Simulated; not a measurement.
MgGe5N polymorphs, one row open

All numbers below come from DFT PBE, scalar-relativistic, plane waves, PAW. Settings: cutoff 420 eV, Γ-centred meshes spaced at most about 0.3 Å⁻¹, and about 0.25 Å⁻¹ or finer for metals (2π included), Gaussian smearing. No spin polarisation.

All energies are static (0 K, no zero-point motion). Rows are sorted by volume; energies count from the lowest form computed. Coordination counts Ge or Mg atoms around N (for each partner element, those within 1.25 times its shortest distance or 1.15 times the sum of covalent radii, where it is the nearest in units of that sum or under 1.3; a plus sign parts groups by distance over the sum of covalent radii).

| row | form | source | atoms | coordination | V (Å³/atom) | gap on mesh (eV) | ΔE (meV/atom) |
| --- | --- | --- | --- | --- | --- | --- | --- |
| 1 | P-62m | invented | 7 | N 5 | 17.7 | 0 | 80 |
| 2 | C2/m | invented | 7 | N 2+4 | 17.8 | 0 | 145 |
| 3 | P-6m2 | invented | 7 | N 5 | 18.5 | 0 | 0 |
| 4 | P1 | invented | 7 | N 4 | 20.2 | 0 | 79 |
| 5 | Cm | invented | 7 | N 4 | 20.7 | 0 | ? |

The cell of row 5:

```cif
data_structure
_symmetry_space_group_name_H-M 'Cm'
_symmetry_Int_Tables_number 8
_cell_length_a 9.4589
_cell_length_b 6.7341
_cell_length_c 4.5663
_cell_angle_alpha 90.000
_cell_angle_beta 94.800
_cell_angle_gamma 90.000
_cell_volume 289.84
loop_
_atom_site_label
_atom_site_type_symbol
_atom_site_symmetry_multiplicity
_atom_site_Wyckoff_symbol
_atom_site_fract_x
_atom_site_fract_y
_atom_site_fract_z
_atom_site_occupancy
Mg1 Mg 2 a 0.96584 0.00000 0.26425 1
Ge1 Ge 2 a 0.31611 0.00000 0.96574 1
Ge2 Ge 2 a 0.70487 0.00000 0.97941 1
Ge3 Ge 2 a 0.53146 0.00000 0.39497 1
Ge4 Ge 4 b 0.25299 0.75683 0.48975 1
N1 N 2 a 0.17992 0.00000 0.27003 1
```

Task: How far above the lowest form does the open row lie?

Result: 118 meV/atom, which puts it above row 1 and below row 2. Counting Ge or Mg atoms around N, row 5 has N 4 and the lowest form (row 3) has N 5. Row 5 and the lowest form (row 3) both hold Ge–Ge nets.

An observed structure of this formula, if there is one, may be missing.

For metals, differences of a few meV/atom aren't resolved. Cells relaxed within their symmetry can be saddle points. Some structure types and database cells were kept out of the candidates from the start, so a known form may be missing.

The open row lies well above the lowest form, but neither density nor the coordination of N alone sets the order. The two densest cells are not the most stable, and rows 1 and 4 are practically level although N has five neighbours in one and four in the other. With so little N for the amount of Ge, much of the cohesion must come from Ge–Ge bonding. Row 3 probably combines favourable polar contacts around N with a less strained Ge network, whereas row 5 gives up some of both.

The zero gaps say little about this bonding. One formula unit has an odd number of valence electrons, so a seven-atom cell with spin-paired bands has to be metallic whatever its structure. Magnetic order, or a distortion that doubles the cell and pairs Ge-centred electrons, could open a gap and perhaps change the ranking. The energies compare only forms of one composition, so they don't show whether even row 3 would resist separation into germanium and nitrogen-richer phases.
